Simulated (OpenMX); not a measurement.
Runs of OpenMX 3.8.5 on TiBr2. Symmetry: R-3m, No. 166, trigonal system. Conventional cell: a = 4.143 Å, b = 4.143 Å, c = 18.790 Å, α = 90.00°, β = 90.00°, γ = 120.00°. Ti (site symmetry -3m) has 6 Br at 2.84 Å as nearest neighbours. Br (site symmetry 3m) has 3 Ti at 2.84 Å as nearest neighbours. The cell was built by a generator and needn't be a form met in nature.

```csv
task,level,potentials or basis,spin,U,k mesh,hubbard projector,start of the occupations,hubbard shell,mixing scheme,max SCF cycles,other keys,gap on the mesh (eV),moment (μB),largest force (eV/Å)
atomic charges,LDA+U,"OpenMX 2013 LDA set, Ti7.0-s3p2d2, Br7.0-s3p2d2, grid cutoff 400 Ry","collinear, random start",Ti U = 4.5 eV,5 × 5 × 5,dual,orbital polarisation,Ti d,rmm-diisk,120,scf.eigen.lib = lapack; scf.lapack.dste = dstevx,(a),2.00,0.62
band structure,LDA-PW92,"OpenMX 2013 LDA set, Ti7.0-s3p2d2, Br7.0-s3p2d2, grid cutoff 400 Ry","non-collinear, zero start, SOC",-,5 × 5 × 5,-,-,-,rmm-diisk,160,-,-,0.00,0.86
single point,LDA+U,"OpenMX 2013 LDA set, Ti7.0-s3p2d2, Br7.0-s3p2d2, grid cutoff 400 Ry","collinear, ferromagnetic start",Ti U = 3 eV,7 × 7 × 7,full,orbital polarisation,Ti d,rmm-diisk,120,-,1.96,2.00,0.55
single point,PBE+U,"OpenMX 2013 PBE set, Ti7.0-s3p2d2, Br7.0-s3p2d2, grid cutoff 400 Ry","collinear, random start",Ti U = 4 eV,7 × 7 × 7,dual,extended orbital polarisation,Ti d,rmm-diis,120,-,3.33,2.00,(c)
band structure,PBE+U,"OpenMX 2013 PBE set, Ti7.0-s3p2d2, Br7.0-s3p2d2, grid cutoff 400 Ry","collinear, ferromagnetic start",Ti U = 8 eV,7 × 7 × 7,dual,orbital polarisation,Ti d,rmm-diis,120,-,(b),2.00,0.27
```

Alike in all rows: cell as given; smearing fermi-dirac 0.05 eV.

**Question.** Fill in the values left out.

**Answer.** (a) 3.37; (b) 4.26; (c) 0.35.

Caveats: the basis of atomic orbitals isn't converged, which shifts pressures, moduli and gaps; U acts on the first radial function of the shell alone, so its value doesn't carry over to other programs (some runs); an odd mesh through Γ misses points on the zone boundary, where band edges often lie (some runs); total energies with and without spin-orbit coupling shouldn't be compared in this program (some runs); semilocal functionals often make such compounds metallic where correlation or magnetic order opens a gap, which also shifts bond lengths (some runs).

A k mesh can miss the band edges, and rows without SOC leave out spin-orbit coupling on Br.

Run times: 5 timed runs behind this (inputs of 3 atoms) needed 2.5 to 3.6 min of wall time each (median 3 min), on one thread of Arm Neoverse V2. Among them: PBE+U single point, 2.8 min; LDA-PW92 band structure with spin-orbit coupling, 3 min; LDA+U single point, 3.3 min; PBE+U band structure, 3.6 min. Launch command: `openmx TiBr2.dat -nt 1 > TiBr2.std`. Each time covers all that its run computed. The hosts were shared with other jobs, which can slow a run.
